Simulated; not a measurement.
SiGe as one 4-atom ordering (R-3m) on the diamond lattice, relaxed with r2SCAN. The symmetry is R-3m (No. 166, trigonal); a = 3.924 Å, c = 19.201 Å in the conventional setting, 21.34 Å³ an atom. Si is surrounded by 1 Si at 2.35 Å and 3 Ge at 2.40 Å; Ge is surrounded by 3 Si at 2.40 Å and 1 Ge at 2.46 Å.

The axes x, y and z are those of this cell:
```xyz
4
Lattice="1.9620 1.1328 6.4003 -1.9620 1.1328 6.4003 0.0000 -2.2655 6.4003" Properties=species:S:1:pos:R:3 pbc="T T T"
Si    0.0000    0.0000    8.4260
Ge    0.0000    0.0000   17.9716
Ge    0.0000    0.0000    1.2294
Si    0.0000    0.0000   10.7750
```

Unstrained: The PBE gap is indirect, 0.414 eV (Γ to F), below the direct gap of 0.925 eV at Γ. With r2SCAN the valence top lies at Γ and the conduction bottom at F, 0.643 eV higher; the smallest vertical gap, at Γ, is 1.239 eV. HSE06 gives an indirect gap of 1.003 eV, from Γ to F; the least direct gap is 1.579 eV at Γ. Meshes: PBE 8×8×8, r2SCAN 8×8×8, HSE06 6×6×6. Strains are changes of length per length, and xy shears are angles. After each strain the atoms were relaxed again with r2SCAN within the symmetry that the strain leaves, so tilts or polar shifts that break it weren't tested; points keep the names that they have in the unstrained zone. All values are calculated for a non-magnetic cell, which may be hypothetical.

(1) Estimate what xy shear, engineering strain (angle) +3.88 % does to the gap.

Results:

(1) PBE: the gap goes from 0.414 to 0.172 eV (-0.242 eV); with r2SCAN the top three valence levels at Γ, grouped 2+1 from the top over 30 meV, become 1+1+1 over 335 meV. r2SCAN: the gap goes from 0.643 to 0.405 eV (-0.238 eV). The r2SCAN energy rises by 6.7 meV an atom.

The runs are scalar-relativistic, without spin-orbit coupling.

The splittings at Γ are without spin-orbit coupling, which regroups them where it is of like size or larger.

Wall times with 4 atoms in the input: PBE band structure, 6 s on 2 threads; PBE single point, 10 s on 4 threads; r2SCAN single point (2 runs), 12 to 24 s each on 2 to 4 threads; PBE relaxation, 26 s on 2 threads; r2SCAN relaxation, 33 s on 2 threads; HSE06 single point, 5 min on 2 threads. They ran on Arm Neoverse V1 (where recorded). Launch command of the longest: `dft run input.yaml --threads 2 --pin off --max-ram 2211MiB --backend cpu --events-out ev --progress --plain --runs-dir out`. This isn't a like-for-like benchmark. Some hosts were shared, so the times are rough. The program was a development build.
